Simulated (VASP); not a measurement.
Here is a VASP 6.6.1 calculation.

File INCAR:

```
ALGO = Fast
EDIFF = 1E-6
ENCUT = 520
GGA = PE
ISIF = 2
ISMEAR = 0
LASPH = True
LCHARG = False
LDAU = True
LDAUJ = 0 0
LDAUL = 3 -1
LDAUPRINT = 1
LDAUTYPE = 2
LDAUU = 3 0
LMAXMIX = 6
LREAL = False
LWAVE = False
NBANDS = 16
NELM = 120
PREC = Accurate
SIGMA = 0.05
```

The input KPOINTS:

```
k-points
0
Gamma
  5 5 5
```

POSCAR

```
PrS
1.0
    0.0000000000      3.1030036500      3.1030036500
    3.1030036500      0.0000000000      3.1030036500
    3.1030036500      3.1030036500      0.0000000000
Pr S
1 1
Direct
    0.0000000000      0.0000000000      0.0000000000
    0.2500000000      0.2500000000      0.2500000000
```

Potentials or basis: VASP PAW PBE potentials, release 64 (Pr, S).

Command:

```bash
$ cat potpaw_PBE.64/Pr/POTCAR potpaw_PBE.64/S/POTCAR > POTCAR
$ mpirun -np 1 vasp_std > vasp.out
```

Problem. Predict the pressure.

Solution. 3.3 GPa.

Problem. Predict the band gap on the k mesh.

Solution. None (metal or under the smearing width).

Eigenvalues of the final occupation matrices:
```csv
site,spin,trace,eigenvalues
site 1 f,1,1.04,0.01 0.01 0.01 0.01 0.33 0.33 0.33
site 1 f,2,1.04,0.01 0.01 0.01 0.01 0.33 0.33 0.33
```

Caveat: the run has no spin polarisation; U without spin polarisation on a metal has little footing. The run has no spin-orbit coupling, so splittings on Pr are missing.

Run time: the PBE+U single point behind this (2 atoms in its input) took 5.1 min (wall time) on one MPI rank of Intel Xeon Platinum 8175M (Skylake/Cascade Lake). The host was shared with other jobs, which can slow a run.
